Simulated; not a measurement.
Relaxing KBr3

The calculation used DFT PBE, scalar-relativistic, plane waves, PAW. Cutoff 420 eV, Γ-centred k mesh, Gaussian smearing, no spin polarisation in the final step.

KBr3 was placed on the BiF3 (D0_3) structure type (Fm-3m, No. 225), with K in place of Bi, Br in place of F, at a guessed volume.

```
K Br
1.0
     0.00000    4.07169    4.07169
     4.07169    0.00000    4.07169
     4.07169    4.07169    0.00000
K Br
1 3
Direct
  0.00000 0.00000 0.00000
  0.50000 0.50000 0.50000
  0.25000 0.25000 0.25000
  0.75000 0.75000 0.75000
```

Cell and atoms relax at zero pressure; the relaxation can't lower the symmetry of the start.

Energies over the elements count from the elements' standard structures at the same level, with no empirical corrections.

Problem. Describe the relaxed structure.

Solution. It keeps Fm-3m (No. 225). The result has the BiF3 (D0_3) structure. Conventional cell: a = 8.033 Å. K has 8 Br at 3.48 Å and 6 Br at 4.02 Å; around Br on Wyckoff site b (1 atom of the primitive cell) lie 8 Br at 3.48 Å and 6 K at 4.02 Å; around Br on Wyckoff site c (2 atoms of the primitive cell) lie 4 Br at 3.48 Å, 4 K at 3.48 Å and 6 Br at 4.02 Å.

```xyz
4
Lattice="0.0000 4.0166 4.0166 4.0166 0.0000 4.0166 4.0166 4.0166 0.0000" Properties=species:S:1:pos:R:3 pbc="T T T"
K     0.0000    0.0000    0.0000
Br    4.0166    4.0166    4.0166
Br    2.0083    2.0083    2.0083
Br    6.0249    6.0249    6.0249
```

Problem. What are its volume, energy, density and gap?

Solution. The volume per atom is 32.40 Å³, the density is 3.57 g/cm³ and the energy over the elements is -0.46 eV/atom. The gap on the 10×10×10 mesh is 0 eV (a metal).

The final run used a 10×10×10 mesh on its 4-atom cell and 0.10 eV smearing. For metals, differences of a few meV/atom aren't resolved. A structure relaxed within its symmetry needn't be a true minimum.

Cost: 2 runs of about 0.49 core-minutes in all, on Arm Neoverse V1 (shared hosts).